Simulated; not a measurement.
Runs of the program on SiC. It takes space group Fm-3m (No. 225, cubic). The conventional cell has a = 4.835 Å, b = 4.835 Å, c = 4.835 Å, α = 90.00°, β = 90.00°, γ = 90.00°. Around Si (site symmetry m-3m) lie 6 C at 2.42 Å. C (site symmetry m-3m) is surrounded by 6 Si at 2.42 Å. The cell was built by a generator and needn't be a form met in nature.

```tsv
task	level	cell	points for each segment of the path	gap on the mesh (eV)	pressure (GPa)	relaxed volume (Å³/atom)
relaxation of cell and atoms	PBEsol	relaxed	-	none	0.0	(a)
relaxation of cell and atoms	LDA	relaxed	-	none	0.0	8.04
relaxation of cell and atoms	revPBE	relaxed	-	none	0.0	8.47
band structure	RPBE	as given	14	none	-36.9	-
band structure	LDA	as given	14	none	-42.5	-
band structure	PBEsol	as given	14	none	-41.2	-
band structure	BLYP	as given	14	none	-31.7	-
relaxation of cell and atoms	RPBE	relaxed	-	none	0.0	8.50
```

Alike in all rows: potentials or basis built-in PAW; no spin polarisation; k mesh 10 × 10 × 10; cutoff (eV) 420; smearing fermi-dirac 0.05 eV.

Task: Fill in the values left out.

Result: (a) 8.21.

Caveats: the PAW data sets come from PBE, with cores solved anew for the run's functional, which leaves a small shift of forces and pressure; the volume moved by over 15 % (some runs); the plane-wave basis is chosen anew once the cell has moved, so the energies of steps on either side of that aren't comparable (some runs); the pressure on the cell as given is tens of GPa (some runs).

A gap of «none» marks a metal or a gap under the smearing width.

Runs at the PBE level aren't shown here.

Time and hardware: 8 timed runs behind this (inputs of 2 atoms) took 0.85 to 4.2 s of wall time each (median 2.4 s), on 2 threads of Arm Neoverse V2. For example: LDA band structure, 0.85 s; PBEsol band structure, 0.86 s; BLYP band structure, 0.95 s; LDA cell relaxation, 3.8 s; RPBE cell relaxation, 4.1 s; revPBE cell relaxation, 4.2 s. The times give a sense of scale, and aren't a controlled comparison. The hosts were shared, and the program was a development build.
